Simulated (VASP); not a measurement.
# GaSb (F-43m) in VASP: a series of runs

The runs below take GaSb through single point, with PBEsol.

Program: VASP 6.6.1. These are calculated values, not measurements. Logs are shortened: lines on timing, memory, paths and dates and some standing lists are left out, and cuts for length are marked.

**Experimental background.**

From a printed reference work, data compilation, for a bulk crystal of GaSb at 4.2 K: band gap 0.811 eV (direct).

The runs below are set against these values where they give the same quantity.

**1. The cell of the first run**

It takes space group F-43m (No. 216, cubic). Conventional cell: a = 6.118 Å, b = 6.118 Å, c = 6.118 Å, α = 90.00°, β = 90.00°, γ = 90.00°. Within 3.5 Å of Ga (site symmetry -43m) lie 4 Sb at 2.65 Å. Within 3.5 Å of Sb (site symmetry -43m) lie 4 Ga at 2.65 Å.

**2. Single point, PBEsol**

File INCAR:

```
SYSTEM = GaSb
PREC     = Accurate       ! precision mode
ENCUT    = 520            ! plane-wave cutoff, eV
EDIFF    = 1E-6           ! SCF threshold, eV
ISMEAR   = 0              ! smearing method
SIGMA    = 0.1            ! smearing width, eV
LREAL    = Auto         
LASPH    = .True.         ! aspherical terms in the spheres
NELM     = 60             ! most SCF steps
ALGO     = Normal         ! electronic algorithm
ISIF     = 2              ! what is computed and relaxed
LWAVE    = .False.        ! write WAVECAR
LCHARG   = .True.         ! write CHGCAR
GGA      = PS             ! functional
LELF     = .True.         ! ELF
LVHAR    = .True.       
ISYM     = 0            
NBANDS   = 86             ! bands
```

File KPOINTS:

```
Automatic mesh
0
Gamma
  2 2 2
  0.5 0.5 0.5
```

File POSCAR:

```
GaSb
1.0
   -6.1180000000      6.1180000000      0.0000000000
   -6.1180000000      0.0000000000      6.1180000000
    0.0000000000      6.1180000000      6.1180000000
Ga Sb
8 8
Direct
    0.0000000000      0.0000000000      0.0000000000
    0.5000000000      0.0000000000      0.0000000000
    0.0000000000      0.5000000000      0.0000000000
    0.0000000000      0.0000000000      0.5000000000
    0.5000000000      0.5000000000      0.0000000000
    0.5000000000      0.0000000000      0.5000000000
    0.0000000000      0.5000000000      0.5000000000
    0.5000000000      0.5000000000      0.5000000000
    0.6250000000      0.6250000000      0.1250000000
    0.1250000000      0.6250000000      0.1250000000
    0.6250000000      0.1250000000      0.1250000000
    0.6250000000      0.6250000000      0.6250000000
    0.1250000000      0.1250000000      0.1250000000
    0.1250000000      0.6250000000      0.6250000000
    0.6250000000      0.1250000000      0.6250000000
    0.1250000000      0.1250000000      0.6250000000
```

Potentials or basis: VASP PAW PBE potentials, release 64 (Ga_d, Sb).

Launch:

```
> cat potpaw_PBE.64/Ga_d/POTCAR potpaw_PBE.64/Sb/POTCAR > POTCAR
> mpirun -np 1 vasp_std > vasp.out
```

OUTCAR:

```text
SYSTEM = GaSb
   PREC = Accurate
   ENCUT = 520
   EDIFF = 1E-6
   ISMEAR = 0
   LREAL = Auto
   LASPH = .True.
   NELM = 60
   ISIF = 2
   GGA = PS
   ISYM = 0

 ion  position               nearest neighbor table
   1  0.000  0.000  0.000-  10 2.65  11 2.65  16 2.65  13 2.65
   2  0.500  0.000  0.000-   9 2.65  13 2.65  15 2.65  11 2.65
   3  0.000  0.500  0.000-   9 2.65  13 2.65  14 2.65  10 2.65
   4  0.000  0.000  0.500-  13 2.65  14 2.65  15 2.65  16 2.65
   5  0.500  0.500  0.000-  10 2.65  11 2.65  12 2.65   9 2.65
   6  0.500  0.000  0.500-  11 2.65  12 2.65  16 2.65  15 2.65
[... 8 lines left out ...]
  15  0.625  0.125  0.625-   2 2.65   4 2.65   8 2.65   6 2.65
  16  0.125  0.125  0.625-   1 2.65   6 2.65   7 2.65   4 2.65

IMPORTANT INFORMATION: All symmetrisations will be switched off!
NOSYMM: (Re-)initialisation of all symmetry stuff for point group C_1.

----------------------------------------------------------------------------------------

                                     Primitive cell

  volume of cell :     457.9926

  direct lattice vectors                    reciprocal lattice vectors
    -6.118000000  6.118000000  0.000000000    -0.081726054  0.081726054 -0.081726054
    -6.118000000  0.000000000  6.118000000    -0.081726054 -0.081726054  0.081726054
     0.000000000  6.118000000  6.118000000     0.081726054  0.081726054  0.081726054

  length of vectors
     8.652158575  8.652158575  8.652158575     0.141553678  0.141553678  0.141553678

  position of ions in fractional coordinates (direct lattice)
     0.000000000  0.000000000  0.000000000
     0.500000000  0.000000000  0.000000000
     0.000000000  0.500000000  0.000000000
     0.000000000  0.000000000  0.500000000
     0.500000000  0.500000000  0.000000000
     0.500000000  0.000000000  0.500000000
[... 8 lines left out ...]
     0.625000000  0.125000000  0.625000000
     0.125000000  0.125000000  0.625000000

  ion indices of the primitive-cell ions
   primitive index   ion index
                 1           1
                 2           2
                 3           3
                 4           4
                 5           5
                 6           6
[... 8 lines left out ...]
                15          15
                16          16

----------------------------------------------------------------------------------------

 KPOINTS: Automatic mesh

Automatic generation of k-mesh.
 Grid dimensions read from file:
 generate k-points for:    2    2    2

 Generating k-lattice:

  Cartesian coordinates                     Fractional coordinates (reciprocal lattice)
    -0.040863027  0.040863027 -0.040863027     0.500000000  0.000000000  0.000000000
    -0.040863027 -0.040863027  0.040863027     0.000000000  0.500000000  0.000000000
     0.040863027  0.040863027  0.040863027     0.000000000  0.000000000  0.500000000

  Length of vectors
     0.070776839  0.070776839  0.070776839

  Shift w.r.t. Gamma in fractional coordinates (k-lattice)
     0.500000000  0.500000000  0.500000000

 Subroutine IBZKPT returns following result:
 ===========================================

 Found     16 irreducible k-points:

 Following reciprocal coordinates:
            Coordinates               Weight
  0.250000  0.250000  0.250000      2.000000
  0.250000  0.000000  0.000000      2.000000
  0.000000  0.000000 -0.250000      2.000000
  0.000000  0.250000  0.000000      2.000000
 -0.250000  0.250000  0.250000      2.000000
  0.250000 -0.250000  0.250000      2.000000
[... 8 lines left out ...]
  0.000000  0.250000  0.500000      2.000000
  0.500000  0.250000  0.000000      2.000000
   k-points           NKPTS =     16   k-points in BZ     NKDIM =     16   number of bands    NBANDS=     86
   number of dos      NEDOS =    301   number of ions     NIONS =     16
   total plane-waves  NPLWV = 262144
   dimension x,y,z NGX =    64 NGY =   64 NGZ =   64
   dimension x,y,z NGXF=   128 NGYF=  128 NGZF=  128
   ions per type =               8   8
   NGX,Y,Z   is equivalent  to a cutoff of  12.30, 12.30, 12.30 a.u.
   NGXF,Y,Z  is equivalent  to a cutoff of  24.59, 24.59, 24.59 a.u.
 SYSTEM =  GaSb
   PREC   = accura    normal or accurate (medium, high low for compatibility)
   ISTART =      0    job   : 0-new  1-cont  2-samecut
   ICHARG =      2    charge: 1-file 2-atom 10-const
   ISPIN  =      1    spin polarized calculation?
   LNONCOLLINEAR =      F non collinear calculations
   LSORBIT =      F    spin-orbit coupling
   LASPH  =      T    aspherical Exc in radial PAW
   ENCUT  =  520.0 eV  38.22 Ry    6.18 a.u.  16.09 16.09 16.09*2*pi/ulx,y,z
   NELM   =     60;   NELMIN=  2; NELMDL= -5     # of ELM steps
   EDIFF  = 0.1E-05   stopping-criterion for ELM
   LREAL  =      T    real-space projection
   EDIFFG = 0.1E-04   stopping-criterion for IOM
   NSW    =      0    number of steps for IOM
   IBRION =     -1    ionic relax: 0-MD 1-quasi-New 2-CG
   NFREE  =      0    steps in history (QN), initial steepest desc. (CG)
   ISIF   =      2    stress and relaxation
   ISYM   =      0    0-nonsym 1-usesym 2-fastsym
   POTIM  = 0.5000    time-step for ionic-motion
   TEBEG  =    0.0;   TEEND  =   0.0 temperature during run
   PSTRESS=    0.0 pullay stress
   NELECT =     144.0000    total number of electrons
   NUPDOWN=      -1.0000    fix difference up-down
   EMIN   =  10.00;   EMAX   =-10.00  energy-range for DOS
   EFERMI =   0.00;   METHOD = LEGACY
   ISMEAR =     0;   SIGMA  =   0.10  broadening in eV -4-tet -1-fermi 0-gaus
   EFERMI_NEDOS =   21; number of points for ismear=-14 and -15
   IALGO  =     38    algorithm
   IMIX   =      4    mixing-type and parameters
     AMIX     =   0.40;   BMIX     =  1.00
     AMIX_MAG =   1.60;   BMIX_MAG =  1.00
  volume/ion in A,a.u.               =      28.62       193.17
  Fermi-wavevector in a.u.,A,eV,Ry     =   1.113208  2.103657 16.860766  1.239231
  Thomas-Fermi vector in A             =   2.249790
   LORBIT       =      0    0 simple, 1 ext, 2 COOP (PROOUT), +10 PAW based schemes
   GGA     = PS    functional components
   LHFCALC =     F    Hartree Fock is set to
   AEXX    =    0.0000 exact exchange contribution
   IVDW    =     0    specifies the selected vdW correction
   LEPSILON=     F    determine dielectric tensor
   LRPA    =     F    only Hartree local field effects (RPA)
 non-spin polarized calculation
 Gauss-broadening in eV      SIGMA  =   0.10
  energy-cutoff  :      520.00
  volume of cell :      457.99
 maximum number of plane-waves:     12327
   NGX = 33   NGY = 33   NGZ = 33

 number of electron     143.9999887 magnetization

 Free energy of the ion-electron system (eV)
  ---------------------------------------------------
  ext. energy  EPLUGINS =         0.00000000
  ---------------------------------------------------
  free energy    TOTEN  =       -65.20413983 eV

  energy without entropy =      -65.20413971  energy(sigma->0) =      -65.20413977

 E-fermi :   4.8374     XC(G=0):  -9.2659

 val. band max:        4.4771358153   @ k =   0.2500   0.2500   0.2500
 cond. band min:       5.1882779514   @ k =   0.2500   0.2500   0.2500
 fundamental gap:      0.7111421361
 Fermi energy:         4.8374074827

 k-point     1 :       0.2500    0.2500    0.2500
  band No.  band energies     occupation
      1     -10.3105      2.00000
      2     -10.3105      2.00000
      3     -10.3105      2.00000
      4     -10.2977      2.00000
      5     -10.2977      2.00000
      6     -10.2977      2.00000
[... 76 lines left out ...]
     83       6.7575      0.00000
     84       7.8362      0.00000

 k-point     2 :       0.2500    0.0000    0.0000
  band No.  band energies     occupation
      1     -10.3105      2.00000
      2     -10.3105      2.00000
      3     -10.3105      2.00000
      4     -10.2977      2.00000
      5     -10.2977      2.00000
      6     -10.2977      2.00000
[... 1207 lines left out ...]
     83       8.1072      0.00000
     84       8.1072      0.00000

 k-point    16 :       0.5000    0.2500    0.0000
  band No.  band energies     occupation
      1     -10.3062      2.00000
      2     -10.3062      2.00000
      3     -10.3018      2.00000
      4     -10.2999      2.00000
      5     -10.2987      2.00000
      6     -10.2987      2.00000
[... 76 lines left out ...]
     83       8.1072      0.00000
     84       8.1072      0.00000
 [bands above 84 left out]

------------------------ aborting loop because EDIFF is reached ----------------------------------------

  FORCE on cell =-STRESS in cart. coord.  units (eV):
  Direction    XX          YY          ZZ          XY          YZ          ZX
  --------------------------------------------------------------------------------------
  -------------------------------------------------------------------------------------
  Total       -0.3083587     -0.3084073     -0.3084470     -0.0001564      0.0001570     -0.0001387
  in kB       -1.0787193     -1.0788893     -1.0790281     -0.0005473      0.0005491     -0.0004852
  external PRESSURE =      -1.0788789 kB  Pullay stress =       0.0000000 kB

 VOLUME and BASIS-vectors are now :
 -----------------------------------------------------------------------------
  energy-cutoff  :      520.00
  volume of cell :      457.99
      direct lattice vectors                 reciprocal lattice vectors
    -6.118000000  6.118000000  0.000000000    -0.081726054  0.081726054 -0.081726054
    -6.118000000  0.000000000  6.118000000    -0.081726054 -0.081726054  0.081726054
     0.000000000  6.118000000  6.118000000     0.081726054  0.081726054  0.081726054

 POSITION                                       TOTAL-FORCE (eV/Angst)
 -----------------------------------------------------------------------------------
      0.00000      0.00000      0.00000        -0.000001     -0.000004     -0.000003
     -3.05900      3.05900      0.00000        -0.000008      0.000006     -0.000006
     -3.05900      0.00000      3.05900        -0.000017      0.000000      0.000011
      0.00000      3.05900      3.05900         0.000006      0.000014      0.000006
     -6.11800      3.05900      3.05900        -0.000013     -0.000006      0.000011
     -3.05900      6.11800      3.05900         0.000009      0.000015      0.000002
[... 8 lines left out ...]
     -4.58850      7.64750      4.58850         0.000014     -0.000008     -0.000014
     -1.52950      4.58850      4.58850         0.000006      0.000010     -0.000013
 -----------------------------------------------------------------------------------
    total drift:                               -0.000011     -0.000024     -0.000020

  FREE ENERGIE OF THE ION-ELECTRON SYSTEM (eV)
  ---------------------------------------------------
  free  energy   TOTEN  =       -65.2041398340 eV

  energy  without entropy=      -65.2041397054  energy(sigma->0) =      -65.20413977
```

Wall time 26 min (1 thread of AMD EPYC 7R43 (Zen 3), shared host); peak memory 0.72 GiB.

What came out:

```yaml
Free_energy: -65.2041 eV
Pressure: -0.1 GPa
Band_gap_on_the_k_mesh: 0.71 eV
```

Levels at points of the mesh, in eV from the valence-band top:
| k point | band 69 | band 70 | band 71 | band 72 | band 73 | band 74 | band 75 | band 76 |
| --- | --- | --- | --- | --- | --- | --- | --- | --- |
| (0.25, 0.25, 0.25) | -0.78 | -0.78 | 0.00 | 0.00 | 0.71 | 1.25 | 1.36 | 1.36 |

Caveat: semilocal functionals underestimate gaps, and a narrow one can read as zero; the PAW data sets were made with another functional, which shifts forces and pressure a little; spin-orbit coupling is left out, which moves the levels of the heavy elements; a shifted mesh leaves out Γ, where band edges can lie. A k mesh can miss the band edges.

**3. Single point, PBEsol**

File INCAR:

```
SYSTEM = GaSb
PREC     = Accurate       ! precision mode
ENCUT    = 520            ! plane-wave cutoff, eV
EDIFF    = 1E-6           ! SCF threshold, eV
ISMEAR   = -1             ! smearing method
SIGMA    = 0.1551         ! smearing width, eV
LREAL    = Auto         
LASPH    = .True.         ! aspherical terms in the spheres
NELM     = 100            ! most SCF steps
ALGO     = Normal         ! electronic algorithm
ISIF     = 2              ! what is computed and relaxed
LWAVE    = .False.        ! write WAVECAR
LCHARG   = .False.        ! write CHGCAR
GGA      = PS             ! functional
ISYM     = 0            
NBANDS   = 86             ! bands
```

KPOINTS is that of step 2.

POSCAR is that of step 2.

Potentials or basis: VASP PAW PBE potentials, release 64 (Ga_d, Sb).

Launch:

```
> cat potpaw_PBE.64/Ga_d/POTCAR potpaw_PBE.64/Sb/POTCAR > POTCAR
> mpirun -np 1 vasp_std > vasp.out
```

Wall time 29 min (1 thread of AMD EPYC 7R43 (Zen 3), shared host); peak memory 0.72 GiB.

It converged, with:

* Free energy: -65.2271 eV
* Pressure: 0.0 GPa
* Band gap on the k mesh: 0.71 eV

Levels at points of the mesh, in eV from the valence-band top:
```tsv
k point	band 69	band 70	band 71	band 72	band 73	band 74	band 75	band 76
(0.25, 0.25, 0.25)	-0.78	-0.78	0.00	0.00	0.71	1.25	1.36	1.36
```

Caveat: semilocal functionals underestimate gaps, and a narrow one can read as zero; the PAW data sets were made with another functional, which shifts forces and pressure a little; spin-orbit coupling is left out, which moves the levels of the heavy elements; a shifted mesh leaves out Γ, where band edges can lie.

**4. How close it comes**

Step 3. A measured gap of GaSb is 0.811 eV (direct; 4.2 K; a printed reference work, data compilation); the calculated 0.71 eV misses it by -0.10 eV. Spin-orbit coupling on Ga, Sb is left out. The value is that of PBEsol on a finite k mesh, which can miss the band edges, without temperature or zero-point motion. Semilocal functionals fall short of measured gaps as a rule.
